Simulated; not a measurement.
Method: DFT PBE, scalar-relativistic, plane waves, PAW. The screen uses 420 eV, coarse Γ-centred meshes (up to 0.6 Å⁻¹ on the start cell), Gaussian smearing of 0.2 eV, tolerances of 0.08 eV/Å and 0.8 GPa and 16 steps at most, with the symmetry of each start kept. No spin polarisation. Energies are free energies per atom, good to about 0.1 eV/atom between metallic cells, end volumes are rough, and groups of ends are read at 0.1 Å.

Two trial cells of LiSc₂AlN₂, not yet relaxed:

A.

```
CELL_PARAMETERS angstrom
-1.82784 1.82784 5.56175
1.82784 -1.82784 5.56175
1.82784 1.82784 -5.56175
ATOMIC_POSITIONS crystal
Li 0.00000 0.00000 0.00000
Sc 0.75000 0.25000 0.50000
Sc 0.25000 0.75000 0.50000
Al 0.50000 0.50000 0.00000
N 0.35902 0.35902 0.00000
N 0.64098 0.64098 0.00000
```

B.

```
CELL_PARAMETERS angstrom
-2.02092 2.02092 5.03769
2.02092 -2.02092 5.03769
2.02092 2.02092 -5.03769
ATOMIC_POSITIONS crystal
Li 0.57252 0.57252 0.00000
Sc 0.77279 0.27279 0.50000
Sc 0.27279 0.77279 0.50000
Al 0.99531 0.99531 0.00000
N 0.16151 0.16151 0.00000
N 0.83001 0.83001 0.00000
```

Question: Compare their energies before and after the relaxation.

Answer: As given, B is lower by 0.62 eV/atom. Relaxed, both fall into the same structure. A goes from I4/mmm at 12.4 Å³/atom to I4/mmm at 13.4 Å³/atom and gains 1.16 eV/atom. B goes from I4mm at 13.7 Å³/atom to I4/mmm at 13.3 Å³/atom and gains 0.54 eV/atom. The closest pair in A goes from Al–N at 1.57 Å to Al–N at 1.96 Å. The closest pair in B goes from Al–N at 1.67 Å to Al–N at 1.97 Å. At the end, in A: Li is surrounded by 2 N at 2.12 Å and 8 Sc at 3.01 Å; Sc is surrounded by 4 N at 2.22 Å, 4 Al at 3.01 Å, 4 Li at 3.01 Å and 4 Sc at 3.13 Å; Al is surrounded by 2 N at 1.96 Å and 8 Sc at 3.01 Å; N has 1 Al at 1.96 Å, 1 Li at 2.12 Å and 4 Sc at 2.22 Å.

Cost: of two of the runs behind this (PBE cell relaxation; inputs of 6 atoms), the shorter took 32 s of wall time and the longer 40 s, on one thread of Intel Xeon Platinum 8488C (Sapphire Rapids). Launch command: `dft run input.yaml --threads 1 --pin off --max-ram 2560MiB --backend cpu --events-out ev --progress --plain --runs-dir out`. The hosts were shared, so the times are rough. The program was a development build.
